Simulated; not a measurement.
The system is HgO.

```
Hg O
1.0
     3.24597    0.00000    0.00000
     0.00000    3.24597    0.00000
     0.00000    0.00000    3.24597
Hg O
1 1
Direct
  0.00000 0.00000 0.00000
  0.50000 0.50000 0.50000
```

The cell was built by a generator and needn't be a form met in nature.

* Program: an electronic-structure code
* Task: relaxation of cell and atoms
* Functional: B3LYP
* Potentials or basis: built-in PAW
* Cutoff: 420 eV (not typed: the program's choice for these potentials)
* k mesh: 4 × 4 × 4
* Occupations: fermi-dirac, width 0.05 eV
* Spin: no spin polarisation

At the start: volume 17.10 Å³/atom.

Where does the relaxation end?

It ends after 8 steps and the volume is 13.80 Å³/atom (-19.3 %); space group Pm-3m (No. 221, to 0.05 Å).

Step by step:
```csv
step,energy change (eV),largest force (eV/Å),volume (Å³)
1,0.0000,0.0000,34.20
2,-0.3654,0.0000,29.44
3,-0.3976,0.0000,26.73
4,-0.4081,0.0000,27.81
5,-0.4087,0.0000,27.69
6,-0.3998,0.0000,27.69
7,-0.4003,0.0000,27.60
8,-0.4001,0.0000,27.60
```

Final structure:
```yaml
crystal:
  lattice:
    - [3.02188, 0.00000, 0.00000]
    - [0.00000, 3.02188, 0.00000]
    - [0.00000, 0.00000, 3.02188]
  atoms:
    - { symbol: Hg, position: [0.00000, 0.00000, 0.00000] }
    - { symbol: O, position: [0.50000, 0.50000, 0.50000] }
```

Caveat: the k mesh is coarse (spacing up to 0.48 Å⁻¹), so the values aren't converged, least of all with exact exchange; the volume moved by over 15 %; the plane-wave basis is chosen anew once the cell has moved, so the energies of steps on either side of that aren't comparable; the pressure holds a Pulay correction of +0.5 GPa for the finite cutoff; the PAW data sets come from PBE, with cores solved anew for the run's functional, which leaves a small shift of forces and pressure.

Cost: the B3LYP cell relaxation behind this (2 atoms in its input) took 66 s (wall time) on one NVIDIA H100 GPU, with 2 threads of AMD EPYC 7R13 (Zen 3). The host was shared, and the program was a development build.
